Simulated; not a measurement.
input.yaml

```yaml
crystal:
  lattice:
    - [-1.3942485114, 1.3942485114, 1.3942485114]
    - [1.3942485114, -1.3942485114, 1.3942485114]
    - [1.3942485114, 1.3942485114, -1.3942485114]
  atoms:
    - { symbol: Cr, position: [0.0, 0.0, 0.0] }
hamiltonian:
  xc: lda
  pseudopotentials:
    kind: paw
    paw:
      Cr: "pseudopotentials/Cr.paw"
basis:
  ecutwfc: 420
  fft_grid_basis: typed
kpoints:
  mp_grid: { grid: [16, 16, 16], shift: [0, 0, 0] }
magnetization:
  spin_polarized: false
scf:
  occupations: { method: gaussian, width: 0.03 }
  lower_state_search: "off"
output:
  stress: true
  write_density: true
  write_potential: true
  elf: true
  volumetric_format: npy
```

Terminal output

```
Warning: the record states the generating functional pbe (its physics header spells it `PBE`), which answers neither for hamiltonian.xc's functional nor for the lda family's — results may be inconsistent (PPs are generated against a specific XC)
Engine: dft, aarch64-unknown-linux-gnu
Pseudopotentials: kind: paw
Pseudopotential: Cr, paw, valence charge 14, recommended cutoff 420 eV (normal) 
Functional definition: SPW92
  exchange = slater_x
  correlation = pw_c
Crystal: 1 atoms, lattice volume = 10.841 Å³
Basis set: ecut = 420 eV, 201 PW (Γ)
Bands: 11, of which v1, the nominal top of the filled ones, is band 7 counted from 1 (6 counted from 0)
Symmetry: 48 space group operations
Space group: Im-3m (ITA 229), of the structure as read, at distance tolerance 2.2e-5 Å
k-points: 145 of 4096
Non-local potential: Cr, projectors of the file, l = 0: 3, l = 1: 2, l = 2: 3, l = 3: 1
PAW form: soft (Blöchl's): semilocal exchange-correlation on the pseudo side does not see the compensation charge
PAW frozen core: Cr, regenerated for the run's functional, and the local potential with it (the file was generated under x = pbe(κ = 0.804, μ = 0.2195149727645171), c = pbe(β = 0.06672455060314922))
PAW one-centre angular grid: Cr, 590 points (default); XC on 64 Gauss nodes
Initial density: superposition of atomic densities (neutral atoms: chi_scale 0, normalization atom), corrected by the library's trained network
Initial wavefunctions: pseudopotential atomic-orbital guess
Functional: x = slater, c = lda
SCF iter   1: F=—  HF=-3323.068766 eV  |F-HF|=—  |Δ(HF+E_count)|=         —  Δρ=1.05e-2  dr2=3.79e-3  ethr=1.77e-3  ⟨swp⟩=3.7  Hψ=7757  notcnv=0
SCF iter   2: F=—  HF=-3323.068168 eV  |F-HF|=—  |Δ(HF+E_count)|=   5.98e-4  Δρ=4.57e-3  dr2=1.12e-3  ethr=2.71e-5  ⟨swp⟩=2.9  Hψ=4289  notcnv=0  defer=19
SCF iter   3: F=—  HF=-3323.067947 eV  |F-HF|=—  |Δ(HF+E_count)|=   2.21e-4  Δρ=2.65e-3  dr2=2.03e-4  ethr=8.01e-6  ⟨swp⟩=2.6  Hψ=2896  notcnv=0  defer=19
SCF iter   4: F=—  HF=-3323.067927 eV  |F-HF|=—  |Δ(HF+E_count)|=   2.06e-5  Δρ=1.17e-3  dr2=4.17e-5  ethr=1.45e-6  ⟨swp⟩=1.0  Hψ=1576  notcnv=0  defer=19
SCF iter   5: F=—  HF=-3323.067923 eV  |F-HF|=—  |Δ(HF+E_count)|=   3.46e-6  Δρ=2.48e-4  dr2=1.90e-6  ethr=2.98e-7  ⟨swp⟩=2.1  Hψ=2001  notcnv=0  defer=19
SCF iter   6: F=-3323.067923 eV  HF=-3323.067923 eV  |F-HF|=8.37e-9  |Δ(HF+E_count)|=   2.26e-7  Δρ=2.57e-5  dr2=2.00e-8  ethr=7.14e-10  ⟨swp⟩=5.2  Hψ=8417  notcnv=0
SCF 1 converged in 6 iterations: F = -3323.067923 eV  dr2 = 2.00e-8
SCF converged after 6 iterations
Free energy (F): -3323.067923 eV
Harris-Foulkes:  -3323.067923 eV  (|F-HF|=8.37e-9)
Internal energy: -3323.067438 eV  (E = F + TS)
E sigma→0 (E₀):  -3323.067680 eV
Entropy (-TS):   -0.000485 eV (-0.485 meV/atom)
Fermi energy:    20.505472 eV
--- Per-component energies (eV) ---
  E_band       = -126.616380
  E_kinetic    = 345.575743
  E_local      = -1124.028786  (includes V_loc(G=0)·N_el)
  E_nonlocal   = 83.633181
  E_hartree    = 494.230409
  E_xc         = -139.951552
  E_vxc        = -179.550438  (∫ρ·V_xc dr)
  E_paw        = -1141.197311  (= ΣΔE_a)
  E_vpaw       = -240.711859  (= ΣTr[D̂ρ^β])
  E_aug_tail   = 0.000316  (compensation charges beyond the density's cutoff)
  E_ewald      = -1841.694563
  E_core_change = 0.365125  (= ΣΔE_core)
  E_smearing   = -0.000485  (= −TS)
  E_closure    = 0.000000  (closes the sum)
  Σ components = -3323.067923   (vs F -3323.067923, Δ=0.00e0)
--- Stress (GPa, compression-positive) ---
       -0.004191       0.000000      -0.000000
        0.000000      -0.004191       0.000000
        0.000000       0.000000      -0.004191
  P = ⅓ Tr σ = -0.0042 GPa (-0.042 kbar)
--- Band table (eV; the first three rows and the last of 145) ---
  k-point 0: bands = ["-50.7278", "-21.7076", "-21.7076", "-21.7076", "12.5174", "19.5483", "19.5483", "19.5483", "21.7363", "21.7363", "43.4154"]
  k-point 1: bands = ["-50.7174", "-21.7535", "-21.7215", "-21.7079", "12.6990", "19.4748", "19.5364", "19.6769", "21.6533", "21.7417", "43.0254"]
  k-point 2: bands = ["-50.6879", "-21.8832", "-21.7610", "-21.7090", "13.2218", "19.2700", "19.4751", "20.0524", "21.4754", "21.7607", "41.9303"]
  k-point 144: bands = ["-50.2630", "-22.4892", "-22.4892", "-22.4892", "15.7785", "15.7785", "23.2676", "23.2676", "23.2676", "31.7297", "31.7297"]
```

Launched by

```sh
dft run input.yaml --threads 2 --pin off --max-ram 5120MiB --backend cpu --events-out ev --progress --plain --runs-dir out
```

On 2 threads of Arm Neoverse V1 (shared host) this took about 1.1 s of wall time and 1.9 s of CPU time, with 0.28 GiB at the peak.
